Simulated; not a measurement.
# MgGa2O4: the cost of one run

Program: an electronic-structure code, driven from Python. Level of theory: DFT LDA, plane waves, PAW. These are calculated values, not measurements.

## 1. The system

Symmetry: Fd-3m, No. 227, cubic system. The conventional cell has a = 8.354 Å, b = 8.354 Å, c = 8.354 Å, α = 90.00°, β = 90.00°, γ = 90.00°. Mg (site symmetry -43m) has 4 O at 1.97 Å in its first shell of neighbours. Ga (site symmetry -3m) has 6 O at 2.00 Å in its first shell of neighbours. O (site symmetry 3m) has 1 Mg at 1.97 Å and 3 Ga at 2.00 Å in its first shell of neighbours.

No structure file is read: the coordinates are typed or built in the script.

## 2. The script

relax.py reads:

```python
import dft
import numpy as np
from pymatgen.core import Structure

mgga2o4 = (
    dft.Lattice.from_parameters(5.907076, 5.907076, 5.907076, alpha=60.0, beta=60.0, gamma=60.0)
    .atom("Mg", [0.5, 0.5, 0.5])
    .atom("Mg", [0.75, 0.75, 0.75])
    .atom("Ga", [0.125, 0.125, 0.625])
    .atom("Ga", [0.125, 0.625, 0.125])
    .atom("Ga", [0.625, 0.125, 0.125])
    .atom("Ga", [0.125, 0.125, 0.125])
    .atom("O", [0.886196, 0.341413, 0.886196])
    .atom("O", [0.363804, 0.363804, 0.908587])
    .atom("O", [0.363804, 0.363804, 0.363804])
    .atom("O", [0.908587, 0.363804, 0.363804])
    .atom("O", [0.886196, 0.886196, 0.886196])
    .atom("O", [0.341413, 0.886196, 0.886196])
    .atom("O", [0.363804, 0.908587, 0.363804])
    .atom("O", [0.886196, 0.886196, 0.341413])
)

setup = (
    mgga2o4.calculation()
    .functional("LDA")
    .pseudopotentials("paw")
    .basis(630, density_ratio=8)
    .kpoints(4)
    .occupations("fixed")
    .mixing("anderson")
    .scf(tolerance=1e-07)
    .relax(force_tolerance=0.05, max_steps=100, max_displacement=0.05, random_displacement=True, displacement_amplitude=0.15, displacement_seed=557)
)
steps = []


def follow(event):
    if event["event"] != "relax_step":
        return
    row = event["data"]
    steps.append(row)
    print(f"step {row['step']:3d}  E = {row['lagrangian_ev']:.5f} eV  largest force component = {row['allowed_force_max_ev_ang']:.4f} eV/A")


result = setup.session().plan(threads=1).execute(on_event=follow)
summary = result.report

first, last = steps[0], steps[-1]
symbols = [site.symbol for site in result.lattice.sites]
print(f"energy gained {first['lagrangian_ev'] - last['lagrangian_ev']:.4f} eV in {len(steps) - 1} steps")

print("atom   start x y z (A)              end x y z (A)")
for symbol, a, b in zip(symbols, first["positions_ang"], last["positions_ang"]):
    print(f"{symbol:3s}", " ".join(f"{v:8.4f}" for v in a), "  ", " ".join(f"{v:8.4f}" for v in b))

moved = np.linalg.norm(np.array(last["positions_ang"]) - np.array(first["positions_ang"]), axis=1)
print("displacement by atom (A):", " ".join(f"{s}:{d:.3f}" for s, d in zip(symbols, moved)))

n_atoms = len(summary["lattice"]["sites"])
print("F =", round(summary["free_energy_ev"], 4), "eV for", n_atoms, "atoms")
print("E(sigma -> 0) =", round(summary["energy_sigma0_ev"], 4), "eV, TS =", round(summary["entropy_ts_ev"], 5), "eV")
print("closed by", summary["closed_by"], "after", summary["n_iterations"], "iterations")

final = Structure(result.lattice.cell_ang, [s.symbol for s in result.lattice.sites], [s.position_frac for s in result.lattice.sites])
print(final)
```

## 3. Running it

Run with:

```
$ python relax.py
```

What time and memory should one allow on 1 thread of Arm Neoverse V1, shared host?

About 6.4 min, with a peak of 0.91 GiB.
